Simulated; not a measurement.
Mg₃CdS₄, ordered on the wurtzite lattice (Cm) with 8 atoms a cell, relaxed with r2SCAN. Space group Cm (No. 8), monoclinic; conventional cell a = 14.854 Å, b = 4.062 Å, c = 7.025 Å, β = 118.2°, 23.35 Å³ an atom. Mg has 4 S at 2.46–2.47 Å; Mg has 4 S at 2.44–2.47 Å; S has 3 Mg at 2.45–2.46 Å and 1 Cd at 2.54 Å; S has 4 Mg at 2.47 Å; Mg has 4 S at 2.45–2.47 Å; Cd has 4 S at 2.53–2.54 Å; S has 2 Mg at 2.44–2.45 Å and 2 Cd at 2.53 Å; S has 3 Mg at 2.46 Å and 1 Cd at 2.54 Å.

```cif
data_structure
_symmetry_space_group_name_H-M 'Cm'
_symmetry_Int_Tables_number 8
_cell_length_a 14.8537
_cell_length_b 4.0615
_cell_length_c 7.0249
_cell_angle_alpha 90.000
_cell_angle_beta 118.189
_cell_angle_gamma 90.000
_cell_volume 373.54
loop_
_atom_site_label
_atom_site_type_symbol
_atom_site_symmetry_multiplicity
_atom_site_Wyckoff_symbol
_atom_site_fract_x
_atom_site_fract_y
_atom_site_fract_z
_atom_site_occupancy
Mg1 Mg 2 a 0.50032 0.50000 0.66580 1
Mg2 Mg 2 a 0.74933 0.00000 0.08266 1
S1 S 2 a 0.68820 0.50000 0.86315 1
S2 S 2 a 0.93774 0.00000 0.27230 1
Mg3 Mg 2 a 0.99632 0.50000 0.16441 1
Cd1 Cd 2 a 0.75023 0.50000 0.58319 1
S3 S 2 a 0.68354 0.00000 0.34203 1
S4 S 2 a 0.94433 0.50000 0.77648 1
```

4 runs of a PAW code on this cell differ in the functional (and in the settings that go with it). Levels are in eV from each run's valence top; v1 is the last filled band, c1 the first empty one.

Run A, mean stress +1.1 GPa (compression positive):

| point | v2 | v1 | c1 | c2 |
| --- | --- | --- | --- | --- |
| Γ | -0.03 | 0.00 | 2.66 | 4.00 |
| C | -0.91 | -0.73 | 4.80 | 4.92 |
| Y₂ | -0.20 | -0.06 | 3.83 | 4.54 |
| M₂ | -0.28 | -0.23 | 4.06 | 4.65 |

Run B, mean stress 0.0 GPa (compression positive):

| point | v2 | v1 | c1 | c2 |
| --- | --- | --- | --- | --- |
| Γ | -0.04 | 0.00 | 3.22 | 4.55 |
| C | -0.93 | -0.74 | 5.25 | 5.35 |
| Y₂ | -0.20 | -0.06 | 4.35 | 5.11 |
| M₂ | -0.29 | -0.23 | 4.58 | 5.20 |

Run C, mean stress +0.1 GPa (compression positive):

| point | v2 | v1 | c1 | c2 |
| --- | --- | --- | --- | --- |
| Γ | -0.04 | 0.00 | 3.72 | 5.07 |
| C | -0.99 | -0.78 | 5.87 | 5.97 |
| Y₂ | -0.21 | -0.07 | 4.97 | 5.62 |
| M₂ | -0.30 | -0.24 | 5.19 | 5.70 |

Run D, mean stress 0.0 GPa (compression positive):

| point | v2 | v1 | c1 | c2 |
| --- | --- | --- | --- | --- |
| Γ | -0.03 | 0.00 | 4.40 | 5.79 |
| C | -1.00 | -0.79 | 6.58 | 6.70 |
| Y₂ | -0.22 | -0.07 | 5.69 | 6.33 |
| M₂ | -0.30 | -0.25 | 5.90 | 6.41 |

Problem. Match the runs to PBE, r2SCAN, HSE06, PBE0.

Solution. A is PBE, B is r2SCAN, C is HSE06, D is PBE0. In order of the gap: PBE 2.66, r2SCAN 3.22, HSE06 3.72, PBE0 4.40 eV.

The calculation is spin-unpolarised, and the structure need not be a phase that has been made.

Spin-orbit coupling is left out.

The stress of a hybrid is loosely converged in these runs.

The meshes of the hybrids are coarse, so their gaps aren't converged to the digits shown.

Wall-clock times with 8 atoms in the input: PBE band structure, 35 s; r2SCAN single point, 44 s; PBE relaxation, 68 s; r2SCAN relaxation, 2.4 min; HSE06 single point, 4.3 min; PBE0 single point, 4.3 min. They ran on 4 threads of Arm Neoverse N1. Launch command: `dft run input.yaml --threads 4 --pin off --max-ram 5529MiB --backend cpu --events-out ev --progress --plain --runs-dir out`. This isn't a like-for-like benchmark. The hosts were shared, so the times are rough. The program was a development build.
